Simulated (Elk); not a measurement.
# Band table of a virtual crystal with nuclear charges 11.16

```
cell (Å)
  -2.0889 2.0889 2.0889
  2.0889 -2.0889 2.0889
  2.0889 2.0889 -2.0889
atom  nuclear charge  fractional position
  1  11.16  0.0000 0.0000 0.0000
```

This is a prototype cell at a chosen volume, and whether it is the ground state is a separate question.

All numbers are PBEsol results (scalar-relativistic) from Elk 11.2.3 (with local patches), with a Γ-centred 13×13×13 k mesh, Fermi–Dirac smearing of 0.054 eV, R·Kmax = 7.5, lmax = 8, sphere radii Z=11.16 2.60 bohr, no spin polarisation. Methods: all-electron APW+lo with Dirac cores.

Fractional nuclear charges stand for the mean of neighbouring elements (virtual-crystal approximation).

Elk's basis wasn't converged run by run.

Path points, in fractions of the reciprocal vectors: Γ (0.000, 0.000, 0.000), H (0.500, -0.500, 0.500), N (0.000, 0.000, 0.500), P (0.250, 0.250, 0.250). The distance column jumps between branches of the path. Levels in eV from the Fermi level; bands 5 to 9, counted from the lowest band of the run. The gap is zero.

```
# k(1/Å) point b5 b6 b7 b8 b9
0.000 Γ -3.64 11.53 11.53 11.53 12.64
0.150 - -3.55 10.66 10.66 11.30 11.61
0.301 - -3.29 9.42 9.42 9.85 11.15
0.451 - -2.85 8.28 8.28 8.57 10.17
0.602 - -2.24 7.29 7.29 7.45 9.21
0.752 - -1.47 6.45 6.45 6.51 8.33
0.902 - -0.53 5.74 5.76 5.76 7.55
1.053 - 0.55 5.14 5.23 5.23 6.89
1.203 - 1.77 4.71 4.85 4.85 6.30
1.354 - 3.10 4.45 4.63 4.63 5.59
1.504 H 4.36 4.36 4.55 4.55 4.55
1.656 - 3.38 3.73 4.63 5.00 5.70
1.808 - 2.48 2.95 4.86 5.45 7.11
1.960 - 1.74 2.24 5.24 5.97 8.69
2.112 - 1.17 1.66 5.78 6.63 10.44
2.264 - 0.77 1.23 6.48 7.43 10.98
2.415 - 0.52 0.96 7.31 8.35 9.65
2.567 N 0.44 0.88 8.03 8.78 9.06
2.719 - -0.48 1.95 8.11 8.84 9.14
2.871 - -1.42 3.36 8.37 9.05 9.37
3.023 - -2.21 4.92 8.80 9.39 9.76
3.175 - -2.83 6.63 9.39 9.87 10.31
3.327 - -3.28 8.45 10.14 10.46 11.02
3.479 - -3.55 10.35 10.98 11.12 11.88
3.631 Γ -3.64 11.53 11.53 11.53 12.64
3.784 - -3.55 10.60 10.60 10.93 12.27
3.937 - -3.27 9.04 9.04 9.83 12.47
4.091 - -2.82 7.57 7.57 8.64 12.89
4.244 - -2.19 6.26 6.26 7.47 13.50
4.397 - -1.39 5.11 5.11 6.39 14.27
4.550 - -0.42 4.14 4.14 5.42 15.20
4.703 - 0.69 3.33 3.33 4.62 16.19
4.857 - 1.89 2.69 2.69 4.03 17.00
4.933 P 2.43 2.43 2.43 3.92 17.17
5.010 - 2.22 2.22 2.76 4.10 16.92
5.163 - 1.91 1.91 2.76 5.38 15.22
5.316 - 1.78 1.78 2.67 7.07 13.24
5.470 - 1.81 1.81 2.71 8.93 11.36
5.623 - 2.00 2.00 2.92 9.64 9.64
5.776 - 2.36 2.36 3.28 8.09 8.09
5.929 - 2.89 2.89 3.77 6.71 6.71
6.083 - 3.59 3.59 4.29 5.50 5.50
6.236 H 4.36 4.36 4.55 4.55 4.55
7.538 P 2.43 2.43 2.43 3.92 17.17
7.613 - 2.05 2.34 2.85 4.06 16.86
7.764 - 1.41 1.86 3.82 4.84 15.26
7.914 - 0.94 1.40 4.94 5.93 13.18
8.065 - 0.62 1.07 6.22 7.17 11.24
8.215 - 0.46 0.90 7.59 8.44 9.53
8.290 N 0.44 0.88 8.03 8.78 9.06
```

Time and hardware: the Elk run behind this took 11 s of wall time on one thread of Arm Neoverse N1. The command was `OMP_NUM_THREADS=1 elk`. The host was shared with other jobs, which can slow a run.
